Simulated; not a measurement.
**C, A15: geometry optimisation**

All numbers below come from DFT, PBE, plane waves (420 eV) with PAW, scalar-relativistic.

k-point mesh 7×7×7, Fermi-Dirac smearing 0.1 eV, no spin polarisation. Cell and atoms relax.

Starting structure:

```yaml
crystal:
  lattice:
    - [3.7546000832, 0.0, 0.0]
    - [0.0, 3.7546000832, 0.0]
    - [0.0, 0.0, 3.7546000832]
  atoms:
    - { symbol: C, position: [0.0, 0.0, 0.0] }
    - { symbol: C, position: [0.5, 0.5, 0.5] }
    - { symbol: C, position: [0.25, 0.0, 0.5] }
    - { symbol: C, position: [0.75, 0.0, 0.5] }
    - { symbol: C, position: [0.5, 0.25, 0.0] }
    - { symbol: C, position: [0.5, 0.75, 0.0] }
    - { symbol: C, position: [0.0, 0.5, 0.25] }
    - { symbol: C, position: [0.0, 0.5, 0.75] }
hamiltonian:
  xc: pbe
  pseudopotentials:
    kind: paw
    paw:
      C: "pseudopotentials/C.paw"
basis:
  ecutwfc: 420
  fft_grid_basis: typed
kpoints:
  mp_grid: { grid: [7, 7, 7], shift: [0, 0, 0] }
magnetization:
  spin_polarized: false
scf:
  occupations: { method: fermi_dirac, width: 0.1 }
relax:
  max_steps: 60
  f_tol: 0.01
  cell: {}
```

**Question.** What cell does the relaxation end in?

**Answer.** Pm-3n with a = 3.874 Å; 7.27 Å³ per atom against 6.62 at the start (9.8 %).

**Question.** How much energy does the relaxation gain?

**Answer.** 33.1 meV per atom.

Path of the relaxation (the plane waves are chosen anew near the end, which can shift the energy a little):

```
step  E − E(final) (meV/atom)  V (Å³/atom)  P (GPa)  max force (eV/Å)
   0                    33.06        6.616    17.48             0.000
   1                    10.10        6.916     8.21             0.000
   2                     2.97        7.205     0.75             0.000
   3                     2.97        7.236     0.04             0.000
   4                     0.07        7.236     0.71             0.000
   5                     0.10        7.267     0.04             0.000
   6                     0.00        7.267     0.05             0.000
```

Time and hardware: the PBE relaxation behind this (8 atoms in its input) took 9.1 s on 2 threads (processor not recorded). The program was a development build.
